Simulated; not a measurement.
## Relaxing iron (dhcp)

Method: DFT, LDA (PW92), plane waves (420 eV) with PAW, scalar-relativistic. The PAW files were generated under PBE, with cores re-solved for the functional.

k-point mesh 14×14×4, Fermi-Dirac smearing 0.05 eV, starting moments 2.50 ×4 μB. Cell and atoms relax.

Starting structure:

```yaml
crystal:
  lattice:
    - [2.5537576109, 0.0, 0.0]
    - [-1.2768788055, 2.2116189662, 0.0]
    - [0.0, 0.0, 8.3405723573]
  atoms:
    - { symbol: Fe, position: [0.0, 0.0, 0.0], spin: 2.5 }
    - { symbol: Fe, position: [0.0, 0.0, 0.5], spin: 2.5 }
    - { symbol: Fe, position: [0.3333333333, 0.6666666667, 0.25], spin: 2.5 }
    - { symbol: Fe, position: [0.6666666667, 0.3333333333, 0.75], spin: 2.5 }
hamiltonian:
  xc: lda
  pseudopotentials:
    kind: paw
    paw:
      Fe: "pseudopotentials/Fe.paw"
basis:
  ecutwfc: 420
  fft_grid_basis: typed
kpoints:
  mp_grid: { grid: [14, 14, 4], shift: [0, 0, 0] }
magnetization:
  spin_polarized: true
scf:
  occupations: { method: fermi_dirac, width: 0.05 }
relax:
  max_steps: 60
  f_tol: 0.01
  cell: {}
```

Question: The pressure at the start is -14.3 GPa. By how much does the volume change?

Answer: From 11.78 to 9.59 Å³ per atom, -18.6 %. The final cell has a = 2.396 Å, c = 7.713 Å (c/a = 3.219).

Question: How much energy does the relaxation gain?

Answer: 388.9 meV per atom.

Path of the relaxation (the plane waves are chosen anew near the end, which can shift the energy a little):

```
step  E − E(final) (meV/atom)  V (Å³/atom)  P (GPa)  max force (eV/Å)
   0                   388.89       11.777   -14.29             0.000
   1                   210.00       11.198   -33.21             0.000
   2                    25.26       10.092   -15.31             0.000
   3                    12.18        9.284    12.27             0.000
   4                    -1.27        9.579     0.47             0.000
   5                    -1.30        9.590     0.04             0.000
   6                    -1.30        9.591     0.00             0.000
   7                     0.00        9.591    -0.15             0.000
   8                    -0.01        9.587     0.00             0.000
   9                     0.00        9.587     0.00             0.000
```

Question: Which magnetic state does it end in?

Answer: non-magnetic.

The run behind this (4 atoms in its input) needed 3.5 min on 2 threads (processor not recorded). The program was a development build.
